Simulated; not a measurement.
Kick test of a cell of Ti3ZnH

The structure comes from a generated guess, relaxed at this level; another structure or a mixture of phases may lie lower.

Level of theory: DFT PBE, scalar-relativistic, plane waves, PAW. Cutoff 420 eV; k points 10×10×10 on the computed 5-atom cell (Γ-centred); Gaussian smearing, width 0.10 eV; no spin polarisation.

The cell below (5 atoms, space group Pm-3m (No. 221)) is relaxed within its symmetry.

```
CELL_PARAMETERS angstrom
4.04728 0.00000 0.00000
0.00000 4.04728 0.00000
0.00000 0.00000 4.04728
ATOMIC_POSITIONS crystal
Ti 0.00000 0.50000 0.50000
Ti 0.50000 0.50000 0.00000
Ti 0.50000 0.00000 0.50000
Zn 0.00000 0.00000 0.00000
H 0.50000 0.50000 0.50000
```

For the test a repeat of it with 10 atoms (edges 4.05, 4.05, 8.09 Å) was strained at random (σ = 1.5 % a component), the atoms were moved at random (σ = 0.10 Å), and all was relaxed again on a coarse 6×6×4 mesh (in the run’s order of axes) with 0.20 eV smearing, with no symmetry imposed.

Question: What happens?

Answer: It returns, within 1 meV/atom of the unmoved cell on that mesh and with the same symmetry when read at 0.1 Å. No instability shows in this cell; modes of other wave vectors, which need another repeat, aren't tested.

Wall-clock times, where recorded: PBE single point (10 atoms), 10 s; PBE cell relaxation (2 runs, 5 to 10 atoms), 6.5 s to 2.8 min each. They ran on one thread of Intel Xeon 6975P-C (Granite Rapids). This isn't a like-for-like benchmark. The hosts were shared with other jobs. The program was a development build.
